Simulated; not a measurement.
The calculation used an electronic-structure code, DFT PBE, scalar-relativistic, plane waves, PAW. Several structures of NaGa₄ from a search were relaxed, and the powder pattern of one of them was computed from 10° to 70° in 2θ (λ = 1.5406 Å).

Cu Kα1 powder pattern (kinematic, no thermal factors).
2θ (°) (relative intensity): 14.62 (64), 20.74 (16), 29.39 (69), 29.49 (4), 32.98 (47), 33.07 (100), 36.24 (26), 42.20 (35), 44.82 (47), 44.89 (33), 47.47 (9), 52.26 (54), 54.57 (52), 56.81 (3), 60.98 (12), 61.21 (12), 63.08 (3), 65.14 (1), 65.36 (11), 69.33 (10)

Problem. Which structure gives it?
A. Space group P6/mmm (No. 191), hexagonal, a = 4.413 Å, c = 6.873 Å. Na is surrounded by 12 Ga at 3.29 Å; Ga has 3 Ga at 2.55 Å, 1 Ga at 2.72 Å and 3 Na at 3.29 Å.
B. Space group P6_3/mmc (No. 194), hexagonal, a = 6.613 Å, c = 5.804 Å. Na is surrounded by 12 Ga at 3.29–3.33 Å; around Ga on a site of symmetry mm2 lie 4 Ga at 2.69 Å and 4 Na at 3.29–3.33 Å; around Ga on a site of symmetry -3m lie 6 Ga at 2.69 Å and 2 Ga at 2.90 Å.
C. Space group P4/mmm (No. 123), tetragonal, a = 6.052 Å, c = 3.037 Å. Na has 2 Na at 3.04 Å; around Ga lie 3 Ga at 2.47–2.54 Å.

Solution. C. Its strongest line, at 2θ = 33.07°, has d = λ/(2 sin θ) = 2.707 Å and is the (2 1 0) reflection of the conventional P4/mmm cell with a = 6.052 Å, c = 3.037 Å. The others have their strongest lines at 34.9° (P6_3/mmc); 40.9° (P6/mmm). In energy it lies 37 meV/atom above the lowest of those shown.

These are computed cells and needn't be stable.

Cost: 3 of the runs behind this (PBE cell relaxation; inputs of 5 to 10 atoms) took 91 s to 5.1 min of wall time each, on one thread of Intel Xeon at 2.7 GHz. Launch command: `dft run input.yaml --threads 1 --pin off --max-ram 2560MiB --backend cpu --events-out ev --progress --plain --runs-dir out`. The hosts were shared with other jobs. The program was a development build.
